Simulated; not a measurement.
**Structure optimisation: iron, fcc**

Theory: DFT, revPBE, plane waves (420 eV) with PAW, scalar-relativistic. (PAW data from PBE, frozen cores regenerated.)

k-point mesh 15×15×15, Fermi-Dirac smearing 0.05 eV, starting moments 2.50 μB. Cell and atoms relax.

Starting structure:

```yaml
crystal:
  lattice:
    - [0.0, 1.8057818448, 1.8057818448]
    - [1.8057818448, 0.0, 1.8057818448]
    - [1.8057818448, 1.8057818448, 0.0]
  atoms:
    - { symbol: Fe, position: [0.0, 0.0, 0.0], spin: 2.5 }
hamiltonian:
  xc: revpbe
  pseudopotentials:
    kind: paw
    paw:
      Fe: "pseudopotentials/Fe.paw"
basis:
  ecutwfc: 420
  fft_grid_basis: typed
kpoints:
  mp_grid: { grid: [15, 15, 15], shift: [0, 0, 0] }
magnetization:
  spin_polarized: true
scf:
  occupations: { method: fermi_dirac, width: 0.05 }
relax:
  max_steps: 60
  f_tol: 0.01
  cell: {}
output:
  write_density: true
  write_potential: true
  elf: true
  volumetric_format: npy
```

Question: What cell does the relaxation end in?

Answer: Fm-3m (spin ignored) with a = 3.669 Å; 12.35 Å³ per atom against 11.78 at the start (4.9 %).

Question: How much energy does the relaxation gain?

Answer: 15.0 meV per atom.

Path of the relaxation (the plane waves are chosen anew near the end, which can shift the energy a little):

```json
{"step": "0", "E − E(final) (meV/atom)": "14.97", "V (Å³/atom)": "11.777", "P (GPa)": "8.65", "max force (eV/Å)": "0.000"}
{"step": "1", "E − E(final) (meV/atom)": "2.43", "V (Å³/atom)": "12.126", "P (GPa)": "3.16", "max force (eV/Å)": "0.000"}
{"step": "2", "E − E(final) (meV/atom)": "0.40", "V (Å³/atom)": "12.336", "P (GPa)": "0.20", "max force (eV/Å)": "0.000"}
{"step": "3", "E − E(final) (meV/atom)": "0.40", "V (Å³/atom)": "12.351", "P (GPa)": "0.00", "max force (eV/Å)": "0.000"}
{"step": "4", "E − E(final) (meV/atom)": "0.00", "V (Å³/atom)": "12.351", "P (GPa)": "0.02", "max force (eV/Å)": "0.000"}
```

Question: Which magnetic state does it end in?

Answer: ferromagnetic, net 2.64 μB per atom; moments 2.69 μB.

Time and hardware: the revPBE relaxation behind this took 10 s (wall time) on 2 threads (processor not recorded). The program was a development build.
